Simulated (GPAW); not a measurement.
# STM contrast on black arsenene monolayer

What would a tunnelling microscope show on black arsenene monolayer?

Method: GPAW, PAW setups; layer in a repeated cell with vacuum, relaxation of atoms and in-plane cell, in the first sound run; inputs show where later runs differ, in GPAW 26.7.0.

### Step 1. The structure

The cell holds 4 atoms: 4 As. Cell: a = 4.750 Å, b = 3.680 Å, c = 20.480 Å, α = 90.0°, β = 90.0°, γ = 90.0°. Vacuum lies along c.

### Step 2. Relaxation

Forces are removed first; all later runs use this geometry.

run.py reads:

```python
import json
import numpy as np
from ase import Atoms
from ase.filters import FrechetCellFilter
from ase.optimize import BFGS
from gpaw import GPAW, PW

slab = Atoms(
    ['As', 'As', 'As', 'As'],
    positions=[
        [0.42750, 0.00000, 9.00000],
        [1.94750, 1.84000, 9.10000],
        [4.32250, 0.00000, 11.48000],
        [2.80250, 1.84000, 11.38000]],
    cell=[[4.75, 0.0, 0.0], [0.0, 3.68, 0.0], [0.0, 0.0, 20.48]],
    pbc=[True, True, True])

slab.calc = GPAW(mode=PW(600), xc='PBE', kpts={'size': (6, 8, 1), 'gamma': True},
                 occupations={'name': 'fermi-dirac', 'width': 0.05}, nbands='160%',
                 convergence={'density': 1e-05}, maxiter=200,
                 symmetry={'tolerance': 1e-3}, txt='slab.txt')
result = {}
# The in-plane cell is free; stress needs a cell that repeats along all three vectors
path = []
opt = BFGS(FrechetCellFilter(slab, mask=[1, 1, 0, 0, 0, 1]), maxstep=0.2)
opt.attach(lambda: path.append((slab.get_potential_energy(), slab.positions.tolist(), slab.get_forces().tolist())))
result['relaxed'] = bool(opt.run(fmax=0.02, steps=45))
result['path'] = path
result['cell'] = slab.cell.tolist()
print('in-plane lattice', slab.cell.cellpar().round(4)[[0, 1, 5]])
energy = slab.get_potential_energy()
fermi = slab.calc.get_fermi_level()
v = slab.calc.get_electrostatic_potential().mean((0, 1)) - fermi
n = slab.calc.get_pseudo_density().mean((0, 1))
L = slab.cell[2, 2]
z = np.arange(len(v)) * L / len(v)
low, high = slab.positions[:, 2].min(), slab.positions[:, 2].max()
below, above = np.interp([low - 6.8, high + 6.8], z, v)
slopes = [np.interp(x, z, np.gradient(v, z)) for x in (low - 6.8, high + 6.8)]
eps = np.array([[slab.calc.get_eigenvalues(k, s) for k in range(len(slab.calc.get_ibz_k_points()))]
                for s in range(slab.calc.get_number_of_spins())]) - fermi
top, bottom = eps[eps < 0].max(), eps[eps > 0].min()
dipole = slab.get_dipole_moment()[2]
print(f'energy {energy:.4f} eV, Fermi level {fermi:.4f} eV, dipole {dipole:.5f} e A')
print(f'potential 6.8 A off the faces, from the Fermi level: lower {below:.4f} eV, upper {above:.4f} eV')
print(f'slope of the potential there: lower {slopes[0]:.5f}, upper {slopes[1]:.5f} eV/A')
print(f'nearest levels on the mesh: {top:.4f} and {bottom:.4f} eV')
print('magnetic moment', round(slab.get_magnetic_moment(), 3))
result.update(energy=energy, fermi=fermi, dipole=dipole, below=below, above=above, slopes=slopes, edges=[top, bottom],
              z=z.tolist(), v=v.tolist(), n=n.tolist(), positions=slab.positions.tolist(),
              forces=slab.get_forces(apply_constraint=False).tolist(), moments=slab.get_magnetic_moments().tolist())
json.dump(result, open('result.json', 'w'))
```

The run is started by

```console
$ OMP_NUM_THREADS=1 OPENBLAS_NUM_THREADS=1 python run.py
```

The log of the run:

```text
Step          Energy          fmax
BFGS:    0      -18.116470        1.854773
BFGS:    1      -18.298631        1.313516
BFGS:    2      -18.479937        0.232375
BFGS:    3      -18.483010        0.166078
BFGS:    4      -18.485255        0.147185
BFGS:    5      -18.486414        0.108227
BFGS:    6      -18.486897        0.074572
BFGS:    7      -18.487262        0.059092
BFGS:    8      -18.487772        0.054498
BFGS:    9      -18.488083        0.030715
BFGS:   10      -18.488180        0.020391
BFGS:   11      -18.488202        0.022702
BFGS:   12      -18.488225        0.027795
BFGS:   13      -18.488279        0.034790
BFGS:   14      -18.488378        0.039475
BFGS:   15      -18.488533        0.035414
BFGS:   16      -18.488631        0.020243
BFGS:   17      -18.488677        0.012930
in-plane lattice [ 4.7514  3.687  90.    ]
energy -18.4887 eV, Fermi level -1.5881 eV, dipole -0.00009 e A
potential 6.8 A off the faces, from the Fermi level: lower 4.2358 eV, upper 4.2358 eV
slope of the potential there: lower -0.00002, upper 0.00002 eV/A
nearest levels on the mesh: -0.4474 and 0.4065 eV
magnetic moment 0.0
```

Run time: 10 min. Hardware: 1 thread of Intel Xeon Platinum 8375C at 2.90GHz (Ice Lake), shared host; peak memory 0.47 GiB.

Numbers from this step:

- dipole along the normal: -9.46e-5 e·Å
- levels nearest the Fermi level on the mesh: -0.4474, 0.4065 eV from the Fermi level

The electrostatic potential energy of an electron (without an applied field's), less the Fermi level, planar mean by z:

```
z (Å)  electrostatic potential energy of an electron (without an applied field's), less the Fermi level, planar mean (eV)
  0.0                                                                                                                4.24
  0.5                                                                                                                4.24
  1.0                                                                                                                4.24
  1.5                                                                                                                4.24
  2.0                                                                                                                4.24
  2.5                                                                                                                4.24
  3.0                                                                                                                4.24
  3.5                                                                                                                4.24
  4.0                                                                                                                4.24
  4.5                                                                                                                4.24
  5.0                                                                                                                4.24
  5.5                                                                                                                4.23
  6.0                                                                                                                4.23
  6.5                                                                                                                4.20
  7.0                                                                                                                4.09
  7.5                                                                                                                3.60
  8.0                                                                                                                1.53
  8.5                                                                                                               -6.28
  9.0                                                                                                               -18.5
  9.5                                                                                                               -8.93
 10.0                                                                                                             -0.0886
 10.5                                                                                                              -0.236
 11.0                                                                                                               -9.48
 11.5                                                                                                               -18.4
 12.0                                                                                                               -5.77
 12.5                                                                                                                1.68
 13.0                                                                                                                3.64
 13.5                                                                                                                4.10
 14.0                                                                                                                4.20
 14.5                                                                                                                4.23
 15.0                                                                                                                4.23
 15.5                                                                                                                4.24
 16.0                                                                                                                4.24
 16.5                                                                                                                4.24
 17.0                                                                                                                4.24
 17.5                                                                                                                4.24
 18.0                                                                                                                4.24
 18.5                                                                                                                4.24
 19.0                                                                                                                4.24
 19.5                                                                                                                4.24
 20.0                                                                                                                4.24
```

The pseudo valence density, planar mean oscillates, so the rows of the table below give means over windows of 1.02 Å about each position, cut where the curve ends. Its maxima inside the range that stand out by 2 % of the span (Å: e/Å³): 8.5: 0.319, 9.6: 0.305, 10.9: 0.305, 11.9: 0.319. Its minima: 9.0: 0.165, 10.2: 0.171, 11.4: 0.165.

Table of pseudo valence density, planar mean by z; means over each step:

```
z (Å)  pseudo valence density, planar mean (e/Å³)
 4.59                                      9.4e-6
 5.61                                      1.8e-4
 6.63                                     0.00342
 7.65                                      0.0624
 8.67                                       0.245
 9.69                                       0.242
10.71                                       0.238
11.73                                       0.247
12.75                                      0.0767
13.77                                     0.00437
14.79                                      2.2e-4
15.81                                      1.2e-5
```

The relaxation lowered the energy of the cell by 0.373 eV (energies extrapolated to zero smearing; the optimiser's log prints free energies). The largest force left on a free atom is 0.013 eV/Å.

[end of part 1 of 2]

[Logs are printed without paths, hosts, clocks, repeated set-up lines and the standing remarks that a program may print on its own settings, such as how far it seeks lower states.]

[Hosts, paths, dates, database ids (printed as entryN), source tags and the programs' standing remarks are cut or masked in the printed files.]
